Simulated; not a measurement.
# What a change of settings does: rocksalt HfN (100), 1 layer

First run: DFT, r2SCAN, all-electron LAPW, scalar-relativistic.

Command: `dft run input.yaml --threads 1 --pin off --max-ram 3584MiB --backend cpu --events-out ev --progress --plain --runs-dir out` It took 44 s on 1 thread of Intel(R) Xeon(R) Platinum 8375C CPU @ 2.90GHz (Ice Lake), on a shared host, peak memory 0.87 GiB.

```yaml
crystal:
  lattice:
    - [3.1999221822, 0.0, 0.0]
    - [0.0, 3.1999221822, 0.0]
    - [0.0, 0.0, 16.0]
  atoms:
    - { symbol: Hf, position: [0.25, 0.25, 0.5] }
    - { symbol: "N", position: [0.75, 0.75, 0.5] }
  periodic: [true, true, false]
kpoints:
  mp_grid: { grid: [9, 9, 1] }
scf:
  occupations: { method: fermi_dirac, width: 0.02 }
hamiltonian:
  xc: r2scan
  pseudopotentials: { kind: all_electron, lapw: { basis_error: 0.001 } }
output:
  forces: true
  stress: true
  eigenvalues: true
```

The slab is cut from a bulk crystal relaxed on PAW files (its atoms may have been relaxed since), whose type needn't be the stable one.

This run: no images along the normal.

It converges in 13 SCF iterations.

A second input differs as follows:

```diff
 scf:
-  occupations: { method: fermi_dirac, width: 0.02 }
+  occupations: { method: fermi_dirac, width: 0.3 }
+  n_extra_bands: 0
+  max_iter: 60
 hamiltonian:
```

**Question.** What is wrong with it, and what does the program do?

**Answer.** The change was made to test too few bands. The run is refused before any iteration. The log ends:
```
Error: inconsistent input (scf.n_extra_bands, scf.occupations.method): n_bands = 25 leaves no empty band above the 25 bands per channel that the deck's 49 electrons occupy, and the occupations search for the Fermi level (a smearing at a finite width, or tetrahedra): a level found among occupied bands alone can fill a metal as an insulator; raise scf.n_extra_bands until at least 26 bands are solved (omitted, it auto-derives to 35) (see scf.n_extra_bands in the input reference)
crystal.periodic: the vector that does not repeat, 0.000° off the slab's normal and 16.000 Å along it as the deck builds it, stands along the normal, 23.800 Å long
```
